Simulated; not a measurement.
## KGa4O10 (P4/mmm)

Level of theory: DFT PBE, scalar-relativistic, plane waves, PAW.

Cutoff 420 eV; k points 6×6×10 on the computed 15-atom cell (Γ-centred); Gaussian smearing, width 0.10 eV; collinear spin from starting moments 0.0 0.0 0.0 0.0 0.0 1.0 0.3 0.6 0.6 1.0 0.6 0.6 1.0 0.3 1.0 μB.

The structure is relaxed at this level of theory with its symmetry kept, and needn't be the ground state of this composition.

```yaml
crystal:
  lattice:
    - [8.18084, 0.00000, 0.00000]
    - [0.00000, 8.18084, 0.00000]
    - [0.00000, 0.00000, 3.72682]
  atoms:
    - { symbol: K, position: [0.00000, 0.00000, 0.50000] }
    - { symbol: Ga, position: [0.21984, 0.50000, 0.00000] }
    - { symbol: Ga, position: [0.78016, 0.50000, 0.00000] }
    - { symbol: Ga, position: [0.50000, 0.21984, 0.00000] }
    - { symbol: Ga, position: [0.50000, 0.78016, 0.00000] }
    - { symbol: O, position: [0.30436, 0.50000, 0.50000] }
    - { symbol: O, position: [0.00000, 0.50000, 0.00000] }
    - { symbol: O, position: [0.26934, 0.26934, 0.00000] }
    - { symbol: O, position: [0.26934, 0.73066, 0.00000] }
    - { symbol: O, position: [0.69564, 0.50000, 0.50000] }
    - { symbol: O, position: [0.73066, 0.26934, 0.00000] }
    - { symbol: O, position: [0.73066, 0.73066, 0.00000] }
    - { symbol: O, position: [0.50000, 0.30436, 0.50000] }
    - { symbol: O, position: [0.50000, 0.00000, 0.00000] }
    - { symbol: O, position: [0.50000, 0.69564, 0.50000] }
```

- Space group: P4/mmm (No. 123)
- Volume per atom: 16.63 Å³
- Formation energy from the elements' standard states (uncorrected): -0.732 eV/atom
- Kohn–Sham band gap: none (metal)
- Density of states at the Fermi level: 5.2 states/eV per cell
- Orbital (Löwdin) character within 0.5 eV of the Fermi level: O 2p 97 %
- Total moment: 7.00 μB per cell
- Moment by site (μB): O6 0.90, O7 0.28, O8 0.53, O9 0.53, O10 0.90, O11 0.53, O12 0.53, O13 0.90, O14 0.28, O15 0.90

Only this magnetic start was tried.

The cell was found from a structure generator's guess, not taken from experiment. Löwdin shares on free-atom orbitals overweight diffuse shells.

Of two of the runs behind this (inputs of 15 atoms), the shorter took 8.8 min of wall time and the longer 13 min, on one thread of Arm Neoverse V2. Among them: PBE cell relaxation, 13 min. Launch command: `dft run input.yaml --threads 1 --pin off --max-ram 2560MiB --backend cpu --events-out ev --progress --plain --runs-dir out`. The hosts were shared with other jobs. The program was a development build.
